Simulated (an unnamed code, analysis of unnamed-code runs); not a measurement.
## Can an added hole hop between O atoms in BaTiO3 (Amm2)?

Aim: the energy barrier that a trapped hole meets when it moves from one O atom to another one nearby in BaTiO3 (Amm2). The model is a cell of 60 host atoms.

Program: the unnamed code. Level of theory: plane-wave PAW DFT, PBEsol+U; relaxation of all atoms of a supercell at fixed charge in a uniform background; PAW set soft_1. Results are calculated unless marked as measured.

## Step 1: Set-up

The cell holds 60 atoms: 12 Ba, 12 Ti and 36 O. Cell: a = 11.850 Å, b = 8.016 Å, c = 8.016 Å, α = 89.8°, β = 90.0°, γ = 90.0°. It derives from BaTiO3 (space group Amm2). Nearest the centre at fractional (0.500, 0.368, 0.868): Ti27 at 1.25 Å, O28 at 1.39 Å, O29 at 1.39 Å, O50 at 2.43 Å, O30 at 2.43 Å, Ba51 at 2.49 Å, Ba31 at 2.49 Å, O39 at 3.18 Å.

Hubbard terms: O p 6.0 eV. They were chosen, not fitted, to curb self-interaction in the shells named, the trial site's among them. The two sites are O28 and O29. The cell's shortest repeat is 8.0 Å.

## Step 2: The cell without the carrier

The neutral cell is relaxed first, from small random displacements, so that bond lengths and moments with the carrier can be set beside those of a relaxed cell without it.

File neutral.relax/input.yaml:

```yaml
crystal:
  lattice:
    - [11.85024361, 0.0, 0.0]
    - [0.0, 5.65789993, 5.67831902]
    - [0.0, -5.65789993, 5.67831902]
  atoms:
    - { symbol: Ba, position: [0.0, 0.001857, 0.001857] }
    - { symbol: Ti, position: [0.166667, 0.258241, 0.258241] }
    - { symbol: O, position: [0.166667, 0.490696, 0.245152] }
    - { symbol: O, position: [0.166667, 0.245152, 0.490696] }
    - { symbol: O, position: [0.0, 0.244004, 0.244004] }
    - { symbol: Ba, position: [0.0, 0.001857, 0.501857] }
    - { symbol: Ti, position: [0.166667, 0.258241, 0.758241] }
    - { symbol: O, position: [0.166667, 0.490696, 0.745152] }
    - { symbol: O, position: [0.166667, 0.245152, 0.990696] }
    - { symbol: O, position: [0.0, 0.244004, 0.744004] }
    - { symbol: Ba, position: [0.0, 0.501857, 0.001857] }
    - { symbol: Ti, position: [0.166667, 0.758241, 0.258241] }
    - { symbol: O, position: [0.166667, 0.990696, 0.245152] }
    - { symbol: O, position: [0.166667, 0.745152, 0.490696] }
    - { symbol: O, position: [0.0, 0.744004, 0.244004] }
    - { symbol: Ba, position: [0.0, 0.501857, 0.501857] }
    - { symbol: Ti, position: [0.166667, 0.758241, 0.758241] }
    - { symbol: O, position: [0.166667, 0.990696, 0.745152] }
    - { symbol: O, position: [0.166667, 0.745152, 0.990696] }
    - { symbol: O, position: [0.0, 0.744004, 0.744004] }
    - { symbol: Ba, position: [0.333333, 0.001857, 0.001857] }
    - { symbol: Ti, position: [0.5, 0.258241, 0.258241] }
    - { symbol: O, position: [0.5, 0.490696, 0.245152] }
    - { symbol: O, position: [0.5, 0.245152, 0.490696] }
    - { symbol: O, position: [0.333333, 0.244004, 0.244004] }
    - { symbol: Ba, position: [0.333333, 0.001857, 0.501857] }
    - { symbol: Ti, position: [0.5, 0.258241, 0.758241] }
    - { symbol: O, position: [0.5, 0.490696, 0.745152] }
    - { symbol: O, position: [0.5, 0.245152, 0.990696] }
    - { symbol: O, position: [0.333333, 0.244004, 0.744004] }
    - { symbol: Ba, position: [0.333333, 0.501857, 0.001857] }
    - { symbol: Ti, position: [0.5, 0.758241, 0.258241] }
    - { symbol: O, position: [0.5, 0.990696, 0.245152] }
    - { symbol: O, position: [0.5, 0.745152, 0.490696] }
    - { symbol: O, position: [0.333333, 0.744004, 0.244004] }
    - { symbol: Ba, position: [0.333333, 0.501857, 0.501857] }
    - { symbol: Ti, position: [0.5, 0.758241, 0.758241] }
    - { symbol: O, position: [0.5, 0.990696, 0.745152] }
    - { symbol: O, position: [0.5, 0.745152, 0.990696] }
    - { symbol: O, position: [0.333333, 0.744004, 0.744004] }
    - { symbol: Ba, position: [0.666667, 0.001857, 0.001857] }
    - { symbol: Ti, position: [0.833333, 0.258241, 0.258241] }
    - { symbol: O, position: [0.833333, 0.490696, 0.245152] }
    - { symbol: O, position: [0.833333, 0.245152, 0.490696] }
    - { symbol: O, position: [0.666667, 0.244004, 0.244004] }
    - { symbol: Ba, position: [0.666667, 0.001857, 0.501857] }
    - { symbol: Ti, position: [0.833333, 0.258241, 0.758241] }
    - { symbol: O, position: [0.833333, 0.490696, 0.745152] }
    - { symbol: O, position: [0.833333, 0.245152, 0.990696] }
    - { symbol: O, position: [0.666667, 0.244004, 0.744004] }
    - { symbol: Ba, position: [0.666667, 0.501857, 0.001857] }
    - { symbol: Ti, position: [0.833333, 0.758241, 0.258241] }
    - { symbol: O, position: [0.833333, 0.990696, 0.245152] }
    - { symbol: O, position: [0.833333, 0.745152, 0.490696] }
    - { symbol: O, position: [0.666667, 0.744004, 0.244004] }
    - { symbol: Ba, position: [0.666667, 0.501857, 0.501857] }
    - { symbol: Ti, position: [0.833333, 0.758241, 0.758241] }
    - { symbol: O, position: [0.833333, 0.990696, 0.745152] }
    - { symbol: O, position: [0.833333, 0.745152, 0.990696] }
    - { symbol: O, position: [0.666667, 0.744004, 0.744004] }
basis:
  ecutwfc: 420
  xc_grid: 2
hamiltonian:
  xc: pbesol
  hubbard:
    sites: [{ species: O, l: p, u_eff: 6.0 }]
    projectors: ortho-atomic
  pseudopotentials: { kind: paw, paw: { folder: soft_1 }, xc_functional: pbe }
kpoints:
  mp_grid: { grid: [1, 1, 1] }
scf:
  occupations: { method: fermi_dirac, width: 0.01 }
  max_iter: 120
  lower_state_search: "off"
output:
  forces: true
relax:
  f_tol: 0.02
  max_steps: 70
  random_displacement: { amplitude: 0.04, seed: 4489 }
checkpoint:
  write: "../neutral.relax.run"
  compress: false
  write_wavefunctions: true
  write_every: 100000
```

Command:

```console
> dft run input.yaml --threads 8 --pin off --max-ram 18841MiB --backend cpu --events-out ev --progress --plain --runs-dir out
```

Numbers of over 12 decimals in the logs are rounded to 6 here.

The program printed:

```text
[... repeated set-up lines and file paths are left out, and long positions are rounded to six places ...]
Engine: dft, aarch64-unknown-linux-gnu
Pseudopotentials: kind: paw
Pseudopotential: Ba, paw, valence charge 10, recommended cutoff 420 eV (normal), soft_1/Ba.paw
Pseudopotential: Ti, paw, valence charge 12, recommended cutoff 420 eV (normal), soft_1/Ti.paw
Pseudopotential: O, paw, valence charge 6, recommended cutoff 420 eV (normal), soft_1/O.paw
Functional definition: PBEsol
  exchange = pbesol_x
  correlation = pbesol_c
Crystal: 60 atoms, lattice volume = 761.434 Å³
Basis set: ecut = 420 eV, 14847 PW (Γ), exchange–correlation on 160×108×108 points (8 copies of the dense FFT grid, shifted against one another)
Bands: 300, of which v1, the nominal top of the filled ones, is band 240 counted from 1 (239 counted from 0)
Symmetry: 1 space group operations
k-points: 1
Non-local potential: Ba, projectors of the file, l = 0: 3, l = 1: 2, l = 2: 2, l = 3: 2
Non-local potential: Ti, projectors of the file, l = 0: 3, l = 1: 2, l = 2: 3, l = 3: 1
Non-local potential: O, projectors of the file, l = 0: 2, l = 1: 2, l = 2: 1
PAW form: soft (Blöchl's): semilocal exchange-correlation on the pseudo side does not see the compensation charge
PAW frozen core: Ba, regenerated for the run's functional, and the local potential with it (the file was generated under x = pbe(κ = 0.804, μ = 0.219515), c = pbe(β = 0.066725))
PAW frozen core: Ti, regenerated for the run's functional, and the local potential with it (the file was generated under x = pbe(κ = 0.804, μ = 0.219515), c = pbe(β = 0.066725))
[...]
atom  24  O      0.01029837     0.00012320     0.00472103
  [... 2 atoms left out ...]
  atom  27  Ti    -0.00236948    -0.00038196     0.00075014
  atom  28  O      0.00929457     0.00043526     0.00576665
  atom  29  O      0.00856889    -0.00245306     0.00722102
  atom  30  O     -0.01431991    -0.00092523    -0.00931129
  atom  31  Ba     0.00172838    -0.00017177    -0.00359731
  [... 6 atoms left out ...]
  atom  38  O      0.00793521    -0.00035198     0.00680935
  atom  39  O      0.01056568     0.00066906     0.00585621
  [... 10 atoms left out ...]
  atom  50  O     -0.01269305    -0.00141163    -0.00805030
  atom  51  Ba     0.00117161     0.00031507    -0.00286241
  [... 9 atoms left out ...]
  max |Σ_I F_I| component: 1.34e-4 eV/Å
--- Band table (eV) ---
  k-point 0: bands = ["-47.0873", "-47.0872", "-47.0686", "-47.0638", [... 292 left out ...] "16.3910", "16.4847", "16.4850", "16.4854"]
Occupation matrices written to <dir>
--- Relaxed structure (6 steps of the walk, 5 accepted, 0 SCFs on fresh bases) ---
  F+E_penalty+E_count = -120249.12160058 eV   max|allowed force component| = 1.603e-2 eV/Å
  atoms:
    - { symbol: Ba, position: [0.003345, 0.004572, 0.004151] }
    - { symbol: Ti, position: [0.173700, 0.260349, 0.260070] }
    [... 21 atoms left out ...]
    - { symbol: O, position: [0.496311, 0.240182, 0.490084] }
    [... 2 atoms left out ...]
    - { symbol: Ti, position: [0.507013, 0.260429, 0.760001] }
    - { symbol: O, position: [0.496329, 0.490472, 0.739800] }
    - { symbol: O, position: [0.496343, 0.240235, 0.990038] }
    - { symbol: O, position: [0.329613, 0.245234, 0.744782] }
    - { symbol: Ba, position: [0.336652, 0.504477, 0.004175] }
    [... 6 atoms left out ...]
    - { symbol: O, position: [0.496343, 0.990408, 0.739828] }
    - { symbol: O, position: [0.496310, 0.740159, 0.990099] }
    [... 10 atoms left out ...]
    - { symbol: O, position: [0.662923, 0.245231, 0.744776] }
    - { symbol: Ba, position: [0.670003, 0.504487, 0.004170] }
    [... 9 atoms left out ...]
[key lines of the parts left out:]
SCF converged after 10 iterations
Free energy (F): -120249.121601 eV
Fermi energy:    10.159444 eV
```

The job ended after 22 s (8 threads of Arm Neoverse V2, shared host; peak memory 1.1 GiB; 2.6 min of CPU time).

The largest displacement from an ideal site is 0.088 Å. The cell has lost symmetry on the way: at this sampling the host distorts without any carrier, the carrier can change that, and the distances below mix its own distortion with the host's.

[end of part 1 of 3]

[Logs are printed without paths, hosts, clocks, repeated set-up lines and the standing remarks that a program may print on its own settings, such as how far it seeks lower states.]

[Hosts, paths, dates, database ids (printed as entryN), source tags and the programs' standing remarks are cut or masked in the printed files.]
